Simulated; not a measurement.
Elements on the sites of an ideal wurtzite lattice, at a guessed lattice constant:

```
Be S Zn Cd
1.0
     0.00000    0.00000   -5.87953
     3.62934    6.28621    0.00000
     3.62934   -6.28621    0.00000
Be S Zn Cd
4 8 1 3
Cartesian
  1.8147 -1.0477 0.0000
  3.6293 2.0954 0.0000
  1.8147 1.0477 -2.9398
  3.6293 4.1908 -2.9398
  1.8147 -1.0477 -3.6571
  3.6293 -4.1908 -3.6571
  3.6293 2.0954 -3.6571
  5.4440 -1.0477 -3.6571
  3.6293 -2.0954 -0.7173
  1.8147 1.0477 -0.7173
  5.4440 1.0477 -0.7173
  3.6293 4.1908 -0.7173
  3.6293 -2.0954 -2.9398
  3.6293 -4.1908 0.0000
  5.4440 -1.0477 0.0000
  5.4440 1.0477 -2.9398
```

Cell and atoms were relaxed without symmetry on coarser meshes and computed once more. Theory: DFT PBEsol, scalar-relativistic, plane waves, PAW.

Plane waves to 420 eV, a k mesh through Γ of 4×4×4 on the computed 16-atom cell and Gaussian smearing (0.02 eV); no spin polarisation.

The relaxation ran on 2×2×2 (shifted) and then 3×3×3 k points with a smearing of 0.1 eV, from sites shaken by 0.02 Å.

**Question.** What does the relaxation give?

**Answer.** A volume of 18.22 Å³/atom and a gap on the mesh of 2.25 eV. It lies 0.81 eV/atom below the elements' standard states (static lattices, no corrections for gases). The atoms leave their sites by 0.22 Å (root mean square) and 0.36 Å at most, and the cell stretches by up to 2.6 % at fixed volume.

```yaml
crystal:
  lattice:
    - [0.00346, -0.00167, -5.99977]
    - [3.66510, 6.34238, -0.00038]
    - [3.91298, -6.48693, -0.00399]
  atoms:
    - { symbol: Be, position: [0.00283, 0.16453, 0.32876] }
    - { symbol: Be, position: [0.00080, 0.66200, 0.32386] }
    - { symbol: Be, position: [0.50132, 0.33638, 0.17510] }
    - { symbol: Be, position: [0.50142, 0.83567, 0.17532] }
    - { symbol: S, position: [0.64088, 0.15680, 0.31608] }
    - { symbol: S, position: [0.58822, 0.19217, 0.86885] }
    - { symbol: S, position: [0.64432, 0.64489, 0.29273] }
    - { symbol: S, position: [0.58841, 0.67243, 0.86910] }
    - { symbol: S, position: [0.12262, 0.31166, 0.62043] }
    - { symbol: S, position: [0.14351, 0.35149, 0.20373] }
    - { symbol: S, position: [0.08864, 0.81275, 0.62276] }
    - { symbol: S, position: [0.14372, 0.85239, 0.20392] }
    - { symbol: Zn, position: [0.50303, 0.32413, 0.65339] }
    - { symbol: Cd, position: [0.00176, 0.18361, 0.85340] }
    - { symbol: Cd, position: [0.00170, 0.67322, 0.85360] }
    - { symbol: Cd, position: [0.50194, 0.81915, 0.64332] }
```

Cost: 2 runs of about 3.1 core-minutes in all (earlier runs that led there not counted), on Arm Neoverse V2 (shared hosts).